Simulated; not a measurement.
# HfGe (Pm-3m): reference runs

How does HfGe come out in PBE? The cell is run as given and disturbed.

Everything below comes from runs of the program. Logs are shortened: lines on timing, memory, paths and dates and some standing lists are left out, and cuts for length are marked.

## (1) Starting point

It takes space group Pm-3m (No. 221, cubic). Conventional cell: a = 3.596 Å, b = 3.596 Å, c = 3.596 Å, α = 90.00°, β = 90.00°, γ = 90.00°. Around Hf (site symmetry m-3m) lie 8 Ge at 3.11 Å. Ge (site symmetry m-3m) has 8 Hf at 3.11 Å as nearest neighbours.

The cell was built by a generator and needn't be a form met in nature.

## (2) Single point, PBE

Contents of input.yaml:

```yaml
crystal:
  lattice:
    - [3.59576931, 0.0, 0.0]
    - [0.0, 3.59576931, 0.0]
    - [0.0, 0.0, 3.59576931]
  atoms:
    - { symbol: Hf, position: [0.0, 0.0, 0.0] }
    - { symbol: Ge, position: [0.5, 0.5, 0.5] }
kpoints:
  mp_grid: { grid: [7, 7, 7] }
scf:
  occupations: { method: fermi_dirac, width: 0.05 }
hamiltonian:
  xc: pbe
  pseudopotentials: { kind: all_electron, lapw: { basis_error: 0.001 } }
output:
  forces: true
  stress: true
  eigenvalues: true
  populations: true
```

Potentials or basis: all-electron LAPW, scalar-relativistic.

Launch:

```sh
dft run input.yaml --threads 1 --pin off --max-ram 3072MiB --backend cpu --events-out ev --progress --plain --runs-dir out
```

Standard output:

```text
Warning: RAYON_NUM_THREADS=1 ignored (pool sized by the plan → 1); use --threads N
Hf: projections on atomic orbitals take those of the free atom 1s2 2s2 2p6 3s2 3p6 3d10 4s2 4p6 4d10 4f14 5s2 5p6 5d2 6s2, of charge +0.00 (hamiltonian.pseudopotentials.projection_atoms)
Ge: projections on atomic orbitals take those of the free atom 1s2 2s2 2p6 3s2 3p6 3d10 4s2 4p2, of charge +0.00 (hamiltonian.pseudopotentials.projection_atoms)
LAPW: plane waves up to 7.089 Å⁻¹, error target 1.0e-3 eV per atom; small_component_spin mean_spin; Ge in spheres of 1.484 Å, 22 of its electrons in bands, Dirac shells []; Hf in spheres of 1.630 Å, 36 of its electrons in bands, Dirac shells [] (how accurate: hamiltonian.pseudopotentials.lapw.basis_error, Limitations)
Engine: dft, x86_64-unknown-linux-gnu
Pseudopotentials: kind: all_electron
Pseudopotential: Hf, LAPW, valence charge 36, lapw/all_electron/scalar/gaussian/Hf, Koelling and Harmon's equation, gaussian nucleus
Pseudopotential: Ge, LAPW, valence charge 22, lapw/all_electron/scalar/gaussian/Ge, Koelling and Harmon's equation, gaussian nucleus
Functional definition: PBE
  parameter kappa = 0.804
  parameter beta = 0.06672455060314922
  exchange = pbe_x(kappa = kappa, mu = beta*pi^2/3)
  correlation = pbe_c(beta = beta)
Crystal: 2 atoms, lattice volume = 46.492 Å³
Basis set: ecut = 191.4755898825973 eV, 257 PW (Γ), exchange–correlation at level 2
Bands: 35, of which v1, the nominal top of the filled ones, is band 29 counted from 1 (28 counted from 0)
Symmetry: 48 space group operations
Space group: Pm-3m (ITA 221), of the structure as read, at distance tolerance 3.6e-5 Å
k-points: 20 of 343
Non-local potential: Hf, projectors of the file, none
Non-local potential: Ge, projectors of the file, none
Initial density: superposition of atomic densities (chi_scale 0.1, normalization cell, long waves kept (reshape's long-wave potential 0.00 eV rms))
Initial wavefunctions: plane waves of lowest kinetic energy (no species holds an atomic orbital)
Functional: x = pbe(κ = 0.804, μ = 0.2195149727645171), c = pbe(β = 0.06672455060314922)
iter 1 solved again at ethr=1.15e-3 eV; its pass at ethr=1.00e-1 eV (dr2=6.66e-1 eV) is discarded
SCF iter   1: F=—  HF=-467366.893092 eV  |F-HF|=—  |Δ(HF+E_count)|=         —  Δρ=2.51e-2  dr2=6.67e-1  ethr=1.15e-3  ⟨swp⟩=2.0  Hψ=4323  notcnv=0
preconditioner: auto → Resta (q_TF=auto, 2.831 Å⁻¹)  ε∞=3.9  [insulator: Δε(μ)=0.111 eV  Ē_g=19.652 eV  σ=0.050 eV  W_gap=0.50  n_scr=18 (ndim 8)  ℏωp=33.6 eV  f_vac=0.000  D(μ)=2.44/eV (n_scr^D=26)  ε∞_Penn≈3.9]
iter 2 solved again at ethr=3.56e-5 eV; its pass at ethr=1.15e-3 eV (dr2=2.06e-2 eV) is discarded
SCF iter   2: F=—  HF=-467366.601909 eV  |F-HF|=—  |Δ(HF+E_count)|=   2.91e-1  Δρ=6.08e-3  dr2=2.06e-2  ethr=3.56e-5  ⟨swp⟩=2.0  Hψ=3595  notcnv=0
preconditioner: auto → Kerker (q_TF=auto, 2.831 Å⁻¹)  [metal: Δε(μ)=0.119 eV  Ē_g=20.123 eV  σ=0.050 eV  W_gap=0.42  n_scr=18 (ndim 8)  ℏωp=33.6 eV  f_vac=0.000  D(μ)=2.67/eV (n_scr^D=26)]
SCF iter   3: F=—  HF=-467366.590791 eV  |F-HF|=—  |Δ(HF+E_count)|=   1.11e-2  Δρ=6.82e-3  dr2=4.69e-2  ethr=3.56e-5  ⟨swp⟩=2.0  Hψ=2117  notcnv=0
SCF iter   4: F=—  HF=-467366.582379 eV  |F-HF|=—  |Δ(HF+E_count)|=         —  Δρ=4.32e-3  dr2=1.94e-2  ethr=3.56e-5  ⟨swp⟩=2.0  Hψ=2044  notcnv=0
the basis was enlarged: its passes take 43.9 KiB over the memory plan, 1 of 1 planned eigensolver slots
SCF iter   5: F=—  HF=-467366.580950 eV  |F-HF|=—  |Δ(HF+E_count)|=   1.43e-3  Δρ=1.97e-3  dr2=4.19e-3  ethr=3.35e-5  ⟨swp⟩=2.0  Hψ=2011  notcnv=0
SCF iter   6: F=—  HF=-467366.581091 eV  |F-HF|=—  |Δ(HF+E_count)|=   1.40e-4  Δρ=4.19e-4  dr2=1.30e-4  ethr=7.22e-6  ⟨swp⟩=2.0  Hψ=2110  notcnv=0
SCF iter   7: F=—  HF=-467366.581100 eV  |F-HF|=—  |Δ(HF+E_count)|=   9.07e-6  Δρ=1.40e-4  dr2=1.47e-5  ethr=2.23e-7  ⟨swp⟩=2.0  Hψ=2110  notcnv=0
SCF iter   8: F=—  HF=-467366.581095 eV  |F-HF|=—  |Δ(HF+E_count)|=   4.67e-6  Δρ=7.27e-5  dr2=2.47e-6  ethr=2.53e-8  ⟨swp⟩=2.0  Hψ=2110  notcnv=0
SCF iter   9: F=—  HF=-467366.581093 eV  |F-HF|=—  |Δ(HF+E_count)|=   1.94e-6  Δρ=1.59e-5  dr2=1.18e-7  ethr=4.26e-9  ⟨swp⟩=2.0  Hψ=2110  notcnv=0
SCF iter  10: F=-467366.581093 eV  HF=-467366.581093 eV  |F-HF|=6.40e-10  |Δ(HF+E_count)|=   2.59e-8  Δρ=6.11e-6  dr2=1.48e-8  ethr=2.04e-10  ⟨swp⟩=2.0  Hψ=2110  notcnv=0
SCF 1 converged in 10 iterations: F = -467366.581093 eV  dr2 = 1.48e-8
SCF converged after 10 iterations
Free energy (F): -467366.581093 eV
Harris-Foulkes:  -467366.581093 eV  (|F-HF|=6.40e-10)
Internal energy: -467366.558759 eV  (E = F + TS)
E sigma→0 (E₀):  -467366.569926 eV
Entropy (-TS):   -0.022334 eV (-11.167 meV/atom)
Fermi energy:    14.611211 eV
--- Per-component energies (eV) ---
  E_band       = -2927.140442
  E_kinetic    = 514778.234102
  E_xc         = -10582.516524
  E_electrostatic = -971562.276337  (all electrons and nuclei)
  E_smearing   = -0.022334  (= −TS)
  E_closure    = 0.000000  (closes the sum)
  E_atoms      = -467354.720947  (free atoms, spherical and without spin; not in F)
  Σ components = -467366.581093   (vs F -467366.581093, Δ=0.00e0)
  Basis errors (estimates in eV, not in F): energy 2.6e-4 per atom: plane waves 2.2e-4 (1.1e-4 summed), levels above the bands 4.4e-58, relativity 3.9e-8, radial functions 4.1e-5, core shells 4.9e-8; eigenvalues (radial functions only) 2.0e-6; not estimated: angular momenta, meshes, grids; target (lapw.basis_error) 1.0e-3; muffin-tin radii Ge 1.484 Å, Hf 1.630 Å
--- Forces (eV/Å), atoms counted from 1 ---
  atom   1  Hf    -0.00000000    -0.00000000    -0.00000000
  atom   2  Ge     0.00000000     0.00000000    -0.00000000
  max |Σ_I F_I| component: 3.94e-31 eV/Å
--- Stress (GPa, compression-positive) ---
      -15.713859       0.000000       0.000000
        0.000000     -15.713859       0.000000
        0.000000       0.000000     -15.713859
  P = ⅓ Tr σ = -15.7139 GPa (-157.139 kbar)
--- Band table (eV; the first three rows and the last of 20) ---
  k-point 0: bands = ["-187.6817", "-187.6817", "-187.6817", "-187.6700", "-187.6700", "-148.6603", "-95.7878", "-95.7878", "-95.7878", "-48.1815", "-16.7109", "-16.7109", "-16.7109", "-9.5382", "-9.5382", "-9.5334", "-9.5334", "-9.5334", "1.8216", "1.8255", "1.8255", "1.8255", "1.8378", "1.8378", "1.8378", "4.3148", "13.5630", "13.5630", "16.0654", "16.0654", "16.0654", "17.3826", "17.3875", "17.3875", "17.3875"]
  k-point 1: bands = ["-187.6817", "-187.6817", "-187.6817", "-187.6700", "-187.6700", "-148.6603", "-95.7878", "-95.7878", "-95.7878", "-48.1809", "-16.7332", "-16.7092", "-16.7092", "-9.5380", "-9.5350", "-9.5339", "-9.5339", "-9.5332", "1.8212", "1.8249", "1.8265", "1.8265", "1.8348", "1.8387", "1.8387", "4.5574", "12.8695", "13.6745", "15.4066", "15.4738", "15.4738", "17.4298", "18.1493", "18.1493", "18.9593"]
  k-point 2: bands = ["-187.6817", "-187.6817", "-187.6817", "-187.6700", "-187.6700", "-148.6603", "-95.7878", "-95.7878", "-95.7878", "-48.1795", "-16.7829", "-16.7052", "-16.7052", "-9.5376", "-9.5350", "-9.5350", "-9.5330", "-9.5278", "1.8204", "1.8234", "1.8282", "1.8282", "1.8283", "1.8412", "1.8412", "5.2347", "10.9837", "13.9522", "14.7428", "14.7428", "16.3116", "17.5277", "19.4507", "19.4507", "20.3499"]
  k-point 19: bands = ["-187.6817", "-187.6817", "-187.6817", "-187.6700", "-187.6700", "-148.6603", "-95.7878", "-95.7878", "-95.7878", "-48.1723", "-16.7975", "-16.7972", "-16.7972", "-9.5400", "-9.5392", "-9.5392", "-9.5137", "-9.5137", "1.8067", "1.8324", "1.8325", "1.8325", "1.8338", "1.8338", "1.8340", "8.1110", "11.3032", "11.3032", "11.8317", "16.3629", "16.9213", "16.9213", "19.3700", "19.3700", "20.5638"]
--- Löwdin populations: 2 sites ---
  site symbol       q [e]
     0     Hf     71.4845
     1     Ge     32.4473
  spilling = 0.000656 (of n_electrons = 104.000000)
```

Run time: 15 s. Hardware: 1 thread of Intel Xeon at 2.50GHz (Skylake/Cascade Lake), shared host; peak memory 0.31 GiB.

What came out:

| Item | Value |
| --- | --- |
| Free energy | -467366.5811 eV |
| Pressure | -15.7 GPa |
| Band gap on the k mesh | none (metal or under the smearing width) |
| Loewdin charges | Hf +0.52; Ge -0.45 e |

Levels at points of the mesh, in eV from the Fermi level:
| k point | band 26 | band 27 | band 28 | band 29 | band 30 | band 31 | band 32 | band 33 |
| --- | --- | --- | --- | --- | --- | --- | --- | --- |
| (0.00, 0.00, 0.00) | -10.30 | -1.05 | -1.05 | 1.45 | 1.45 | 1.45 | 2.77 | 2.78 |

Caveat: so large a pressure means that the cell lies far from this level's equilibrium, or that cutoff or potentials fall short.

## (3) Single point, PBE (atoms moved at random, drawn with an rms of 0.05 Å)

input.yaml: that of step 2 with these lines changed.

```diff
@@ -6,4 +6,4 @@
   atoms:
-    - { symbol: Hf, position: [0.0, 0.0, 0.0] }
-    - { symbol: Ge, position: [0.5, 0.5, 0.5] }
+    - { symbol: Hf, position: [-0.00335, 0.003523, 0.014238] }
+    - { symbol: Ge, position: [0.495466, 0.504259, 0.496879] }
 kpoints:
```

Potentials or basis: all-electron LAPW, scalar-relativistic.

Launch:

```sh
dft run input.yaml --threads 1 --pin off --max-ram 3072MiB --backend cpu --events-out ev --progress --plain --runs-dir out
```

Run time: 2.7 min. Hardware: 1 thread of Intel Xeon at 2.50GHz (Skylake/Cascade Lake), shared host; peak memory 0.6 GiB.

Results (log left out):

| Item | Value |
| --- | --- |
| Free energy | -467366.5796 eV |
| Pressure | -15.6 GPa |
| Largest force | 0.045 eV/Å |
| Band gap on the k mesh | none (metal or under the smearing width) |
| Loewdin charges | Hf +0.52; Ge -0.45 e |

Forces on the atoms (eV/Å):
```
Hf  -0.003  0.002 -0.045
Ge   0.003 -0.002  0.045
```

Stress tensor (GPa, compression positive):
```
-15.59   0.00   0.00
  0.00 -15.59   0.00
  0.00   0.00 -15.74
```

Levels at points of the mesh, in eV from the Fermi level:
| k point | band 26 | band 27 | band 28 | band 29 | band 30 | band 31 | band 32 | band 33 |
| --- | --- | --- | --- | --- | --- | --- | --- | --- |
| (0.00, 0.00, 0.00) | -10.30 | -1.06 | -1.05 | 1.45 | 1.45 | 1.48 | 2.77 | 2.77 |
